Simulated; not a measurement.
**YHg in the CsCl-type structure**

**The experiment.** The Crystallography Open Database holds a cell as deposited of cubic YHg (space group Pm-3m), temperature not stated (1963): a = 3.680 Å, 24.92 Å³/atom.

The computed numbers are results of PBE, scalar-relativistic (no spin polarisation) in a plane-wave PAW code at 420 eV, Γ-centred 10×10×10 mesh, 0.05 eV Gaussian smearing. The datasets are the program's generated set soft_2.

```xyz
2
Lattice="3.7283 0.0000 0.0000 0.0000 3.7283 0.0000 0.0000 0.0000 3.7283" Properties=species:S:1:pos:R:3 pbc="T T T"
Y     0.0000    0.0000    0.0000
Hg    1.8641    1.8641    1.8641
```

The start was a prototype's sites filled with these elements; the Crystallography Open Database holds the compound in this structure.

The cell above was scaled in volume, its shape and atoms being fixed by the lattice's symmetry. Energies are counted from the cell above.

Cell and atoms are those of this level's equilibrium.

| V (Å³/atom) | ΔE (meV/atom) | P (GPa) |
| --- | --- | --- |
| 24.49 | 17.3 | 4.2 |
| 24.87 | 8.9 | 2.9 |
| 25.39 | 2.1 | 1.4 |
| 25.91 | 0.0 | 0.0 |
| 26.43 | 2.0 | -1.2 |
| 26.95 | 7.7 | -2.3 |
| 27.73 | ? | ? |
| 28.50 | 43.7 | -5.0 |

Q: Fill in the withheld row.

A: ΔE (meV/atom): 22.5, P (GPa): -3.8.

Q: What do the points give for the equilibrium volume, the bulk modulus and its pressure derivative (third-order Birch–Murnaghan)?

A: V0 = 25.91 Å³/atom, B0 = 64 GPa, B0′ = 4.4.

B0·V0 = 64.0 GPa × 25.91 Å³ = 10.35 eV/atom sets the scale: near the minimum ΔE ≈ ½ B0 V0 x², with x = V/V0 − 1, and a pressure of 0.6 GPa squeezes the volume by about 1 %. At the ends of the curve: x = −5.5 % predicts 15.6 meV/atom and the run gives 17.3; x = +10.0 % predicts 51.8 meV/atom and the run gives 43.7. The lopsidedness is anharmonic: atoms resist being pushed together more than being pulled apart.

**Against experiment.** PBE gives 3.728 Å and 25.91 Å³/atom, +4.0 % in volume (+1.3 % in length) from the database's cell. PBE usually overestimates volumes by a few per cent. Spin–orbit coupling, left out, also moves the volume of such heavy elements' compounds.

No spin–orbit coupling, a notable omission for heavy elements. The run is a metal.

Timing: 8 of the runs behind this (PBE single point; inputs of 2 atoms) needed 1.5 to 10 s of wall time each (median 1.8 s), on 2 threads of Arm Neoverse V1. Launch command: `dft run input.yaml --threads 2 --pin off --max-ram 2662MiB --backend cpu --events-out ev --progress --plain --runs-dir out`. The hosts were shared, and the program was a development build.
